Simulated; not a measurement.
Trial structure of Be₂TeF, not yet relaxed:

```yaml
crystal:
  lattice:
    - [3.16000, 0.00000, 0.00000]
    - [-1.58000, 2.73664, 0.00000]
    - [0.00000, 0.00000, 6.12225]
  atoms:
    - { symbol: Be, position: [0.00000, 0.00000, 0.39610] }
    - { symbol: Be, position: [0.33333, 0.66667, 0.73906] }
    - { symbol: Te, position: [0.00000, 0.00000, 0.00000] }
    - { symbol: F, position: [0.33333, 0.66667, 0.48556] }
```

Computed with DFT PBE, scalar-relativistic, plane waves, PAW. Plane waves to 420 eV, a k mesh through Γ of 6×6×4 on the computed 4-atom cell and Gaussian smearing (0.10 eV); no spin polarisation.

The zero of energy is the elements' standard structures at the same level (F₂ as a molecule); no fitted shifts are applied.

Q: What does a single point on this coarse mesh give?

A: The pressure is 18.2 GPa (the mean over three directions, positive in compression), the largest force is 2.05 eV/Å, and the energy is −0.01 eV/atom against the elements. The shortest distance is 1.55 Å.

Q: Is it a good guess?

A: A rough one: relaxing gains about 0.54 eV/atom (the start's value is from the coarse mesh, so the gain is rough) in 22 ionic steps and ends at −0.55 eV/atom on the finer mesh. The symmetry stays P3m1 (No. 156). The volume per atom grows by 41.1 %, from 13.2 to 18.7 Å³. The shortest distance goes from 1.55 Å (Be–F) to 1.54 Å (Be–F). The ratio c/a of the conventional cell changes by a factor of 0.68. Conventional cell: a = 4.032 Å, c = 5.308 Å. Be on its first site is surrounded by 3 F at 2.35 Å, 2 Te at 2.59–2.72 Å and 3 Be at 2.98 Å; Te is surrounded by 5 Be at 2.48–2.72 Å; around F lie 1 Be at 1.54 Å and 3 Be at 2.35 Å; 1 more site not described.

The last run used a 15×15×10 mesh (in the run's order of axes) for its 4-atom cell and Gaussian smearing of 0.10 eV. These runs have no spin–orbit coupling, which can matter for Te. An odd number of electrons in the primitive cell allows no gap without spin; a larger cell or a magnetic state could open one. The cell is a metal run without spin; a magnetic state may lie lower. The reference form of Te is held partly by dispersion forces, which this level lacks. The relaxation can't lower the symmetry of the start, and the grade says only how near the guess is to its own end. Symmetry constrained the relaxation, so the result can be a saddle point.

Wall times with 4 atoms in the input, where recorded: PBE single point, 1.9 s; PBE cell relaxation (2 runs), 41 s to 4.3 min each. They ran on one thread of Intel Xeon Platinum 8488C (Sapphire Rapids). Launch command: `dft run input.yaml --threads 1 --pin off --max-ram 2048MiB --backend cpu --events-out ev --progress --plain --runs-dir out`. The times give a sense of scale, and aren't a controlled comparison. The hosts were shared, and the program was a development build.
